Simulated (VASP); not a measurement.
# WS2 in VASP: single point with PBEsol+D3(BJ)

Aim: the single point of WS2 with PBEsol+D3(BJ).

Program: VASP 6.6.1. These are calculated values, not measurements. Logs are shortened: lines on timing, memory, paths and dates and some standing lists are left out, and cuts for length are marked.

## 1. The structure

The cell holds a slab with vacuum, 3 atoms: a = 3.124 Å, b = 3.124 Å, c = 25.048 Å, α = 90.00°, β = 90.00°, γ = 120.00°.

The cell was built by a generator and needn't be a form met in nature.

## 2. Single point, PBEsol+D3(BJ)

INCAR reads:

```
PREC     = Accurate       # precision mode
ENCUT    = 520            # plane-wave cutoff, eV
EDIFF    = 1E-6           # SCF threshold, eV
ISMEAR   = 0              # smearing method
SIGMA    = 0.04           # smearing width, eV
LREAL    = False          # projectors in reciprocal space
LASPH    = True           # aspherical terms in the spheres
NELM     = 100            # most SCF steps
ALGO     = Fast           # electronic algorithm
ISIF     = 2              # what is computed and relaxed
LWAVE    = False          # write WAVECAR
LCHARG   = False          # write CHGCAR
LDIPOL   = True         
IDIPOL   = 3            
DIPOL    = 0.5 0.5 0.649
GGA      = PS             # functional
IVDW     = 12             # dispersion correction
NBANDS   = 20             # bands
```

KPOINTS reads:

```
regular mesh
0
Gamma
  12 12 1
```

POSCAR reads:

```
WS2
1.0
    3.1236330269      0.0000000000      0.0000000000
   -1.5618165135      2.7051455534      0.0000000000
    0.0000000000      0.0000000000     25.0475626166
S W
2 1
Direct
    0.3333333333      0.6666666667      0.5859023412
    0.3333333333      0.6666666667      0.7126089216
    1.0000000000      0.0000000000      0.6499310415
```

Potentials or basis: VASP PAW PBE potentials, release 64 (S, W_sv).

The run is started by

```sh
cat potpaw_PBE.64/S/POTCAR potpaw_PBE.64/W_sv/POTCAR > POTCAR
mpirun -np 1 vasp_std > vasp.out
```

OUTCAR:

```text
PREC = Accurate
   ENCUT = 520
   EDIFF = 1E-6
   ISMEAR = 0
   LREAL = False
   LASPH = True
   NELM = 100
   ISIF = 2
   GGA = PS
   IVDW = 12
 IVDW          = 12

 ion  position               nearest neighbor table
   1  0.333  0.667  0.586-   3 2.41   3 2.41   3 2.41
   2  0.333  0.667  0.713-   3 2.39   3 2.39   3 2.39
   3  0.000  0.000  0.650-   2 2.39   2 2.39   2 2.39   1 2.41   1 2.41   1 2.41

  LATTYP: Found a hexagonal cell.
 ALAT       =     3.1236330269
 C/A-ratio  =     8.0187276805

  Lattice vectors:

 A1 = (   3.1236330269,   0.0000000000,   0.0000000000)
 A2 = (  -1.5618165135,   2.7051455534,   0.0000000000)
 A3 = (   0.0000000000,   0.0000000000,  25.0475626166)

Analysis of symmetry for initial positions (statically):
=====================================================================
 Subroutine PRICEL returns:
 Original cell was already a primitive cell.

 Routine SETGRP: Setting up the symmetry group for a
 hexagonal supercell.

 Subroutine GETGRP returns: Found  6 space group operations
 (whereof  6 operations were pure point group operations)
 out of a pool of 24 trial point group operations.

The static configuration has the point symmetry C_3v.

Analysis of symmetry for dynamics (positions and initial velocities):
=====================================================================
 Subroutine PRICEL returns:
 Original cell was already a primitive cell.

 Routine SETGRP: Setting up the symmetry group for a
 hexagonal supercell.

 Subroutine GETGRP returns: Found  6 space group operations
 (whereof  6 operations were pure point group operations)
 out of a pool of 24 trial point group operations.

The dynamic configuration has the point symmetry C_3v.

 Subroutine INISYM returns: Found  6 space group operations
 (whereof  6 operations are pure point group operations),
 and found     1 'primitive' translations

----------------------------------------------------------------------------------------

                                     Primitive cell

  volume of cell :     211.6489

  direct lattice vectors                    reciprocal lattice vectors
     3.123633027  0.000000000  0.000000000     0.320140039  0.184832938  0.000000000
    -1.561816513  2.705145553  0.000000000     0.000000000  0.369665876  0.000000000
     0.000000000  0.000000000 25.047562617     0.000000000  0.000000000  0.039924044

  length of vectors
     3.123633027  3.123633027 25.047562617     0.369665876  0.369665876  0.039924044

  position of ions in fractional coordinates (direct lattice)
     0.333333333  0.666666667  0.585902341
     0.333333333  0.666666667  0.712608922
     0.000000000  0.000000000  0.649931041

  ion indices of the primitive-cell ions
   primitive index   ion index
                 1           1
                 2           2
                 3           3

----------------------------------------------------------------------------------------

 KPOINTS: regular mesh

Automatic generation of k-mesh.
 Grid dimensions read from file:
 generate k-points for:   12   12    1

 Generating k-lattice:

  Cartesian coordinates                     Fractional coordinates (reciprocal lattice)
     0.026678337  0.015402745  0.000000000     0.083333333  0.000000000  0.000000000
     0.000000000  0.030805490  0.000000000     0.000000000  0.083333333  0.000000000
     0.000000000  0.000000000  0.039924044     0.000000000  0.000000000  1.000000000

  Length of vectors
     0.030805490  0.030805490  0.039924044

  Shift w.r.t. Gamma in fractional coordinates (k-lattice)
     0.000000000  0.000000000  0.000000000

 Subroutine IBZKPT returns following result:
 ===========================================

 Found     19 irreducible k-points:

 Following reciprocal coordinates:
            Coordinates               Weight
  0.000000  0.000000  0.000000      1.000000
  0.083333  0.000000  0.000000      6.000000
  0.166667  0.000000  0.000000      6.000000
  0.250000  0.000000  0.000000      6.000000
  0.333333  0.000000  0.000000      6.000000
  0.416667  0.000000  0.000000      6.000000
[... 11 lines left out ...]
  0.333333  0.250000  0.000000     12.000000
  0.333333  0.333333  0.000000      2.000000
   k-points           NKPTS =     19   k-points in BZ     NKDIM =     19   number of bands    NBANDS=     20
   number of dos      NEDOS =    301   number of ions     NIONS =      3
   total plane-waves  NPLWV = 110592
   dimension x,y,z NGX =    24 NGY =   24 NGZ =  192
   dimension x,y,z NGXF=    48 NGYF=   48 NGZF=  384
   ions per type =               2   1
   NGX,Y,Z   is equivalent  to a cutoff of  12.77, 12.77, 12.74 a.u.
   NGXF,Y,Z  is equivalent  to a cutoff of  25.55, 25.55, 25.49 a.u.
 SYSTEM =  unknown system
   PREC   = accura    normal or accurate (medium, high low for compatibility)
   ISTART =      0    job   : 0-new  1-cont  2-samecut
   ICHARG =      2    charge: 1-file 2-atom 10-const
   ISPIN  =      1    spin polarized calculation?
   LNONCOLLINEAR =      F non collinear calculations
   LSORBIT =      F    spin-orbit coupling
   LASPH  =      T    aspherical Exc in radial PAW
   ENCUT  =  520.0 eV  38.22 Ry    6.18 a.u.   5.81  5.81 46.57*2*pi/ulx,y,z
   NELM   =    100;   NELMIN=  2; NELMDL= -5     # of ELM steps
   EDIFF  = 0.1E-05   stopping-criterion for ELM
   LREAL  =      F    real-space projection
   EDIFFG = 0.1E-04   stopping-criterion for IOM
   NSW    =      0    number of steps for IOM
   IBRION =     -1    ionic relax: 0-MD 1-quasi-New 2-CG
   NFREE  =      0    steps in history (QN), initial steepest desc. (CG)
   ISIF   =      2    stress and relaxation
   ISYM   =      2    0-nonsym 1-usesym 2-fastsym
   POTIM  = 0.5000    time-step for ionic-motion
   TEBEG  =    0.0;   TEEND  =   0.0 temperature during run
   PSTRESS=    0.0 pullay stress
   NELECT =      26.0000    total number of electrons
   NUPDOWN=      -1.0000    fix difference up-down
   EMIN   =  10.00;   EMAX   =-10.00  energy-range for DOS
   EFERMI =   0.00;   METHOD = LEGACY
   ISMEAR =     0;   SIGMA  =   0.04  broadening in eV -4-tet -1-fermi 0-gaus
   EFERMI_NEDOS =   21; number of points for ismear=-14 and -15
   IALGO  =     68    algorithm
   IMIX   =      4    mixing-type and parameters
     AMIX     =   0.40;   BMIX     =  1.00
     AMIX_MAG =   1.60;   BMIX_MAG =  1.00
  volume/ion in A,a.u.               =      70.55       476.09
  Fermi-wavevector in a.u.,A,eV,Ry     =   0.813818  1.537893  9.011133  0.662300
  Thomas-Fermi vector in A             =   1.923612
   LORBIT       =      0    0 simple, 1 ext, 2 COOP (PROOUT), +10 PAW based schemes
   GGA     = PS    functional components
   LHFCALC =     F    Hartree Fock is set to
   AEXX    =    0.0000 exact exchange contribution
   IVDW    =    12    specifies the selected vdW correction
   LEPSILON=     F    determine dielectric tensor
   LRPA    =     F    only Hartree local field effects (RPA)
 non-spin polarized calculation
 RMM-DIIS sequential band-by-band and
 Gauss-broadening in eV      SIGMA  =   0.04
  energy-cutoff  :      520.00
  volume of cell :      211.65
 maximum number of plane-waves:      5726
 NGX is ok and might be reduce to    24
   NGX = 11   NGY = 11   NGZ = 93

 dipolmoment           0.000000      0.000000     -0.001534 electrons x Angstroem

 number of electron      25.9999998 magnetization

 dipolmoment           0.000000      0.000000      0.000847 electrons x Angstroem

 Free energy of the ion-electron system (eV)
  ---------------------------------------------------
  ext. energy  EPLUGINS =         0.00000000
  ---------------------------------------------------
  free energy    TOTEN  =       -25.23571823 eV

  energy without entropy =      -25.23571823  energy(sigma->0) =      -25.23571823

 E-fermi :  -2.3720     XC(G=0):  -3.1577

 val. band max:       -2.5376331697   @ k =   0.3333   0.3333   0.0000
 cond. band min:      -0.6085547119   @ k =   0.1667   0.1667   0.0000
 fundamental gap:      1.9290784578
 Fermi energy:        -2.3719558538

 k-point     1 :       0.0000    0.0000    0.0000
  band No.  band energies     occupation
      1     -76.4406      2.00000
      2     -40.7312      2.00000
      3     -40.5066      2.00000
      4     -40.5066      2.00000
      5     -17.4621      2.00000
      6     -15.8244      2.00000
[... 12 lines left out ...]
     19       2.8298      0.00000
     20       3.1567      0.00000

 k-point     2 :       0.0833    0.0000    0.0000
  band No.  band energies     occupation
      1     -76.4391      2.00000
      2     -40.7262      2.00000
      3     -40.5346      2.00000
      4     -40.5131      2.00000
      5     -17.3384      2.00000
      6     -15.7761      2.00000
[... 12 lines left out ...]
     19       2.9746      0.00000
     20       3.5147      0.00000

 k-point     3 :       0.1667    0.0000    0.0000
  band No.  band energies     occupation
      1     -76.4351      2.00000
      2     -40.7124      2.00000
      3     -40.6102      2.00000
      4     -40.5306      2.00000
      5     -16.9854      2.00000
      6     -15.6385      2.00000
[... 12 lines left out ...]
     19       3.3939      0.00000
     20       3.9731      0.00000

 k-point     4 :       0.2500    0.0000    0.0000
  band No.  band energies     occupation
      1     -76.4296      2.00000
      2     -40.7121      2.00000
      3     -40.6934      2.00000
      4     -40.5546      2.00000
      5     -16.4579      2.00000
      6     -15.4349      2.00000
[... 12 lines left out ...]
     19       4.0374      0.00000
     20       4.5870      0.00000

 k-point     5 :       0.3333    0.0000    0.0000
  band No.  band energies     occupation
      1     -76.4241      2.00000
      2     -40.8122      2.00000
      3     -40.6744      2.00000
      4     -40.5783      2.00000
      5     -15.8547      2.00000
      6     -15.2081      2.00000
[... 12 lines left out ...]
     19       4.6930      0.00000
     20       4.8951      0.00000

 k-point     6 :       0.4167    0.0000    0.0000
  band No.  band energies     occupation
      1     -76.4201      2.00000
      2     -40.8845      2.00000
      3     -40.6605      2.00000
      4     -40.5957      2.00000
      5     -15.3385      2.00000
      6     -15.0212      2.00000
[... 12 lines left out ...]
     19       4.9372      0.00000
     20       5.1373      0.00000

 k-point     7 :       0.5000    0.0000    0.0000
  band No.  band energies     occupation
      1     -76.4186      2.00000
      2     -40.9107      2.00000
      3     -40.6554      2.00000
      4     -40.6020      2.00000
      5     -15.1288      2.00000
      6     -14.9440      2.00000
[... 12 lines left out ...]
     19       5.0465      0.00000
     20       5.3391      0.00000
[... 162 lines left out ...]
 k-point    15 :       0.3333    0.1667    0.0000
  band No.  band energies     occupation
      1     -76.4186      2.00000
      2     -40.8603      2.00000
      3     -40.6555      2.00000
      4     -40.6546      2.00000
      5     -15.1554      2.00000
      6     -14.9251      2.00000
[... 12 lines left out ...]
     19       5.7534      0.00000
     20       5.9827      0.00000

 k-point    16 :       0.4167    0.1667    0.0000
  band No.  band energies     occupation
      1     -76.4174      2.00000
      2     -40.8777      2.00000
      3     -40.6657      2.00000
      4     -40.6510      2.00000
      5     -14.9749      2.00000
      6     -14.8461      2.00000
[... 12 lines left out ...]
     19       6.1260      0.00000
     20       6.8129      0.00000

 k-point    17 :       0.2500    0.2500    0.0000
  band No.  band energies     occupation
      1     -76.4186      2.00000
      2     -40.8363      2.00000
      3     -40.6794      2.00000
      4     -40.6554      2.00000
      5     -15.1643      2.00000
      6     -14.9185      2.00000
[... 12 lines left out ...]
     19       5.5681      0.00000
     20       6.0203      0.00000

 k-point    18 :       0.3333    0.2500    0.0000
  band No.  band energies     occupation
      1     -76.4166      2.00000
      2     -40.8410      2.00000
      3     -40.7202      2.00000
      4     -40.6485      2.00000
      5     -14.8890      2.00000
      6     -14.7830      2.00000
[... 12 lines left out ...]
     19       5.3035      0.00000
     20       6.6434      0.00000

 k-point    19 :       0.3333    0.3333    0.0000
  band No.  band energies     occupation
      1     -76.4159      2.00000
      2     -40.8080      2.00000
      3     -40.7702      2.00000
      4     -40.6459      2.00000
      5     -14.8030      2.00000
      6     -14.7121      2.00000
[... 12 lines left out ...]
     19       4.7246      0.00000
     20       6.8216      0.00000

------------------------ aborting loop because EDIFF is reached ----------------------------------------

 vacuum level on the upper side and lower side of the slab       (xc-potential included)         0.001        -0.017

 Edisp (eV)   -0.75533

 E8    (eV) :    -0.5091

  FORCE on cell =-STRESS in cart. coord.  units (eV):
  Direction    XX          YY          ZZ          XY          YZ          ZX
  --------------------------------------------------------------------------------------
  -------------------------------------------------------------------------------------
  Total      -0.28647    -0.28647    -0.87851     0.00000     0.00000     0.00000
  in kB      -2.16853    -2.16853    -6.65028     0.00000     0.00000     0.00000
  external pressure =       -3.66 kB  Pullay stress =        0.00 kB

 VOLUME and BASIS-vectors are now :
 -----------------------------------------------------------------------------
  energy-cutoff  :      520.00
  volume of cell :      211.65
      direct lattice vectors                 reciprocal lattice vectors
     3.123633027  0.000000000  0.000000000     0.320140039  0.184832938  0.000000000
    -1.561816513  2.705145553  0.000000000     0.000000000  0.369665876  0.000000000
     0.000000000  0.000000000 25.047562617     0.000000000  0.000000000  0.039924044

 POSITION                                       TOTAL-FORCE (eV/Angst)
 -----------------------------------------------------------------------------------
     -0.00000      1.80343     14.67543        -0.000000      0.000000      0.545020
     -0.00000      1.80343     17.84912         0.000000     -0.000000      0.016644
      0.00000      0.00000     16.27919        -0.000000      0.000000     -0.561664
 -----------------------------------------------------------------------------------
    total drift:                                0.000000     -0.000000      0.000213

  FREE ENERGIE OF THE ION-ELECTRON SYSTEM (eV)
  ---------------------------------------------------
  free  energy   TOTEN  =       -25.9910437380 eV

  energy  without entropy=      -25.9910437380  energy(sigma->0) =      -25.99104374

 vacuum level on the upper side and lower side of the slab         3.120         3.102
```

Run time: 94 s. Hardware: 1 thread of Intel Xeon Platinum 8375C at 2.90GHz (Ice Lake), shared host; peak memory 0.35 GiB.

Results:

```yaml
Free_energy: -25.9910 eV
Largest_force: 0.562 eV/Å
Band_gap_on_the_k_mesh: 1.93 eV, indirect (least direct gap 2.08 eV)
Dispersion_energy_per_atom: -0.252 eV
```

Forces in eV/Å, atoms in the order of the input:
```
S    0.000  0.000  0.545
S    0.000  0.000  0.017
W    0.000  0.000 -0.562
```

Levels at points of the mesh, in eV from the valence-band top:
| k point | band 11 | band 12 | band 13 | band 14 | band 15 | band 16 |
| --- | --- | --- | --- | --- | --- | --- |
| (0.00, 0.00, 0.00) | -1.46 | -1.46 | -0.28 | 3.01 | 3.01 | 3.17 |
| (0.50, 0.00, 0.00) | -2.30 | -1.10 | -1.00 | 3.12 | 3.44 | 4.05 |

Caveat: the PAW data sets were made with another functional, which shifts forces and pressure a little; spin-orbit coupling is left out, which moves the levels of the heavy elements. Expect the measured gap to be larger: semilocal functionals such as PBEsol lack the derivative discontinuity.
